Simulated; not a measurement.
# Charge transition levels of B started on a Si site next to B started on a Si site in β-Si3N4 (first site at 0.232, 0.406, 0.417 in fractions of the cell)

Supercell of 42 atoms (a = 7.625 Å, b = 7.625 Å, c = 8.731 Å, α = 90.00°, β = 90.00°, γ = 120.00°), the single k point (¼, ¼, ¼) without its symmetry partners, the program with PAW and plane waves, without spin–orbit coupling. Each charge state was relaxed with PBEsol; other functionals are single points on PBEsol atoms; where several starts ran, each row takes the lowest. The valence top and gap of the host come from its small cell on a dense mesh, with the band extrema sought between the mesh points, lined up by the mean potential. Energies hold the monopole and alignment terms (assumed dielectric constant 8) and put the Fermi level at the host's valence top.

PBEsol (host gap 4.19 eV):

```csv
charge,energy less that of q = 0 (eV),moment (μB),nearest atoms to the placed atom or the middle of the vacant sites (Å)
0*,0.000,2.0,"N 1.58, N 1.61, N 1.64, N 1.68"
−1*,-0.078,1.0,"N 1.60, N 1.61, N 1.66, N 1.67"
−2,0.462,0 (no spin),"N 1.61, N 1.61, N 1.63, N 1.70"
```

(1) Where do the PBEsol transition levels lie? A level (q/q′) is [E(q′) − E(q)]/(q − q′).

HSE06 (host gap 5.76 eV):

```
charge  energy less that of q = −1 (eV)  moment (μB)  nearest atoms to the placed atom or the middle of the vacant sites (Å)
    −1                            0.000          1.0                                          N 1.60, N 1.61, N 1.66, N 1.67
    −2                            1.153  0 (no spin)                                          N 1.61, N 1.61, N 1.63, N 1.70
```

(2) Where do the HSE06 transition levels lie? A level (q/q′) is [E(q′) − E(q)]/(q − q′).

(3) By HSE06 the formation energies against the elements at the valence top are 7.47 eV (q = −1), 8.62 eV (q = −2). Which of these states is stable with the Fermi level 4.32 eV above the valence top?

* the charge sits partly or wholly in a band of the host, so this cell can't place a level with this state, and a match or miss with it says little.

A level within a few tenths of an eV of an edge may be shallow, or near the edge only because that functional's gap is too small. A cell of this size at one k point can't place a shallow carrier.

Semilocal functionals tend to spread a hole or an electron that a hybrid traps, and a hybrid on PBEsol atoms lacks the distortion that traps it.

Each state relaxed from few starts and may have missed a lower structure; the structure can change with the charge, also beyond the atoms listed.

By PBEsol the host's top filled band at this k point lies 0.42 eV below the valence top and its lowest empty band 0.52 eV above the conduction edge. A charge in those bands shifts the levels by as much, and the point-charge term doesn't apply to it.

A level outside the gap means that one of its two charge states isn't stable for a Fermi level in the gap, in this cell.

## Answers

(1) Among the charges computed, from the valence top: (0/−1) at -0.08 eV (with a starred state), below the gap; (−1/−2) at 0.54 eV (with a starred state).

(2) Among the charges computed, from the valence top: (−1/−2) at 1.15 eV.

(3) E(q) + q·E_F gives 3.15 eV (q = −1), -0.02 eV (q = −2), so q = −2 (charges beyond the list could lie lower).

Wall times, where recorded: PBEsol single point (5 runs, 2 to 42 atoms), 2.1 to 6.9 s each on 7 to 8 threads, plus one NVIDIA GB300 GPU for 2 of the runs; PBEsol relaxation (3 runs, 42 atoms), 12 to 30 s each on 2 to 7 threads, plus one NVIDIA H100 GPU for 2 of the runs; HSE06 single point (6 runs, 2 to 42 atoms), 19 s to 12 min each on 2 to 8 threads, plus one NVIDIA GB300 or H100 GPU for 3 of the runs. They ran on 2 to 8 threads of AMD EPYC 7R13 or Arm Neoverse V2 (where recorded), plus one NVIDIA GB300 or H100 GPU for 7 of the runs. Launch command of the longest: `dft run in.yaml --threads 8 --pin off --max-ram 118750MiB --runs-dir r --events-out ev --progress --plain --backend cuda --devices 0,`. This isn't a like-for-like benchmark. Some machines were shared, and the program was a development build.
